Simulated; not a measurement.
The elements of this relaxed trial crystal are hidden behind letters.

```
lattice vectors (Å)
   3.1260    0.0000    0.0000
   0.0000    3.1260    0.0000
   0.0000    0.0000    8.7598
fractional positions
X 0.5000 0.5000 0.5000
Z 0.0000 0.0000 0.2354
Z 0.0000 0.0000 0.7646
Z 0.5000 0.5000 0.0000
Q 0.0000 0.0000 0.0000
Q 0.5000 0.5000 0.2341
Q 0.0000 0.0000 0.5000
Q 0.5000 0.5000 0.7659
```

Theory: DFT PBE, scalar-relativistic, plane waves, PAW. Cutoff 420 eV, Γ-centred 12×12×4 mesh (8-atom cell), Gaussian smearing of 0.10 eV, no spin polarisation.

* Space group: P4/mmm (No. 123)
* Conventional cell: a = 3.126 Å, c = 8.760 Å
* Volume per atom: 10.70 Å³
* Density: 7.37 g/cm³
* Formation energy: +0.17 eV/atom
* Gap on the 12×12×4 mesh of the 8-atom cell: 0 eV (a metal)

Energies are uncorrected and count from the elements' standard states at the same level.

Problem. X is a p-block element of period 5, Z is a p-block element of period 4 and Q is a p-block element of period 2. Which elements are they?

Solution. X = In, Z = Ga, Q = N, so the formula is InGa3N4. Density times volume gives a mean mass of 7.37 × 10.70/1.6605 = 47.5 u per atom, and this set has 47.5 u. In has 6 N at 2.21–2.33 Å; Ga on a site of symmetry 4mm has 1 N at 2.06 Å and 5 N at 2.21–2.32 Å; around N on a site of symmetry 4/mmm lie 2 Ga at 2.06 Å and 4 Ga at 2.21 Å; 3 more sites not described. Other sets within the hints have nearly the same mass, so mass alone doesn't settle it; this one was computed.

The zero gap may come from the functional, which often closes small gaps. Symmetry constrained the relaxation, so the result can be a saddle point. Another cell of InGa3N4 relaxed alike, in P-43m, lies 0.43 eV/atom lower, so this cell isn't the stable form at this level.

Wall times with 8 atoms in the input, where recorded: PBE single point (3 runs), 5.6 to 27 s each; PBE cell relaxation (3 runs), 17 to 69 s each. They ran on one thread of Intel Xeon Platinum 8259CL (Skylake/Cascade Lake). Launch command: `dft run input.yaml --threads 1 --pin off --max-ram 2560MiB --backend cpu --events-out ev --progress --plain --runs-dir out`. This isn't a like-for-like benchmark. The hosts were shared, and the program was a development build.
